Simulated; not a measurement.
A plane-wave DFT run (scalar-relativistic PAW potentials unless the input names others): input and command.

```yaml
crystal:
  lattice:
    - [4.8659425885, 0.0, 0.0]
    - [-2.4329712942, 4.1314018578, 0.0]
    - [0.0, 0.0, 28.0]
  atoms:
    - { symbol: In, position: [0.3320635379, 0.6641270758, 0.5150925726] }
    - { symbol: Bi, position: [0.6679364621, 0.3358729242, 0.4849074274] }
  periodic: [true, true, false]
basis:
  ecutwfc: 420
kpoints:
  mp_grid: { grid: [9, 9, 1] }
hamiltonian:
  xc: pbe
  dispersion: d3bj
scf:
  occupations: { method: gaussian, width: 0.01 }
  max_iter: 60
output:
  forces: true
  eigenvalues: true
  stress: true
total_charge: 4
```

```bash
dft run input.yaml --threads 1 --pin off --max-ram 3072MiB --backend cpu --events-out ev --progress --plain --runs-dir out
```

Abridged log:
```
Basis set: ecut = 420 eV, 10929 PW (Γ), exchange–correlation on 72×72×384 points (8 copies of the dense FFT grid, shifted against one another)
Bands: 16, of which v1, the nominal top of the filled ones, is band 12 counted from 1 (11 counted from 0)
Symmetry: 2 space group operations
k-points: 25 of 81 (time reversal used)
SCF iter   1: F=—  HF=-18055.266073 eV  |F-HF|=—  |Δ(HF+E_count)|=         —  Δρ=9.70e-2  dr2=5.67e1  ethr=1.77e-3  ⟨swp⟩=61.0  Hψ=13306  notcnv=0
SCF iter   2: F=—  HF=-18024.756535 eV  |F-HF|=—  |Δ(HF+E_count)|=    3.05e1  Δρ=2.09e-2  dr2=3.96e0  ethr=1.77e-3  ⟨swp⟩=13.8  Hψ=3180  notcnv=0  defer=21
SCF iter   3: F=—  HF=-18022.691397 eV  |F-HF|=—  |Δ(HF+E_count)|=    2.07e0  Δρ=5.16e-3  dr2=1.88e-1  ethr=1.77e-3  ⟨swp⟩=9.7  Hψ=1989  notcnv=0  defer=26
SCF iter   4: F=—  HF=-18022.697100 eV  |F-HF|=—  |Δ(HF+E_count)|=   5.70e-3  Δρ=2.78e-3  dr2=6.43e-2  ethr=7.84e-4  ⟨swp⟩=8.0  Hψ=1631  notcnv=0  defer=10
SCF iter   5: F=—  HF=-18022.680283 eV  |F-HF|=—  |Δ(HF+E_count)|=   1.68e-2  Δρ=8.20e-4  dr2=4.62e-3  ethr=2.68e-4  ⟨swp⟩=7.9  Hψ=1627  notcnv=0  defer=6
SCF iter   6: F=—  HF=-18022.680918 eV  |F-HF|=—  |Δ(HF+E_count)|=   6.35e-4  Δρ=3.21e-4  dr2=6.94e-4  ethr=1.92e-5  ⟨swp⟩=9.7  Hψ=2036  notcnv=0  defer=14
SCF iter   7: F=—  HF=-18022.681152 eV  |F-HF|=—  |Δ(HF+E_count)|=   2.34e-4  Δρ=1.16e-4  dr2=1.27e-4  ethr=2.89e-6  ⟨swp⟩=8.1  Hψ=1690  notcnv=0  defer=1
SCF iter   8: F=—  HF=-18022.681205 eV  |F-HF|=—  |Δ(HF+E_count)|=   5.25e-5  Δρ=4.13e-5  dr2=1.49e-5  ethr=5.29e-7  ⟨swp⟩=6.7  Hψ=1539  notcnv=0  defer=2
SCF iter   9: F=—  HF=-18022.681204 eV  |F-HF|=—  |Δ(HF+E_count)|=   8.69e-7  Δρ=2.00e-5  dr2=2.66e-6  ethr=6.22e-8  ⟨swp⟩=6.5  Hψ=1382  notcnv=0  defer=1
SCF iter  10: F=—  HF=-18022.681206 eV  |F-HF|=—  |Δ(HF+E_count)|=   2.31e-6  Δρ=5.27e-6  dr2=1.10e-7  ethr=1.11e-8  ⟨swp⟩=6.2  Hψ=1218  notcnv=0  defer=1
SCF iter  11: F=-18022.681209 eV  HF=-18022.681208 eV  |F-HF|=2.64e-7  |Δ(HF+E_count)|=   1.98e-6  Δρ=1.57e-6  dr2=1.19e-8  ethr=4.17e-10  ⟨swp⟩=37.0  Hψ=8137  notcnv=0
SCF 1 converged in 11 iterations: F = -18022.681209 eV  dr2 = 1.19e-8
SCF converged after 11 iterations
Free energy (F): -18022.681209 eV
Harris-Foulkes:  -18022.681208 eV  (|F-HF|=2.64e-7)
Internal energy: -18022.681069 eV  (E = F + TS)
E sigma→0 (E₀):  -18022.681139 eV
Entropy (-TS):   -0.000139 eV (-0.070 meV/atom)
Fermi energy:    15.414663 eV
  E_disp       = -0.271016  (pairwise vdW)
--- Forces (eV/Å), atoms counted from 1 ---
  atom   1  In     0.00000000    -0.10582115    11.96288521
  atom   2  Bi     0.00000000     0.10578379   -11.96285045
--- 2D stress c σ (N/m, compression-positive) ---
      -40.669255       0.000000       0.000000
        0.000000     -40.788815       0.000000
        0.000000       0.000000       0.000000
  P = ½ c Tr σ = -40.7290 N/m
```

**Question.** Find the fault.

**Answer.** The fault is a charge that the system can't hold (total_charge: not typed → 4, the first being the value of the sound run). Setting it back cures it. The run converged all the same, with a total energy on another zero, largest force 11.963 eV/Å, no gap on the mesh, so convergence alone doesn't show that an input is right. A reference run on usual settings, whose relaxation ended at this geometry, converged, and the end of its own relaxation has largest force 0.001 eV/Å, gap on the mesh 0.10 eV.

Time and hardware: of two timed runs behind this (inputs of 2 atoms), the shorter needed 58 s of wall time and the longer 2.1 min, on one thread (processor not recorded). For example: PBE+D3(BJ) relaxation, 2.1 min. The program was a development build.
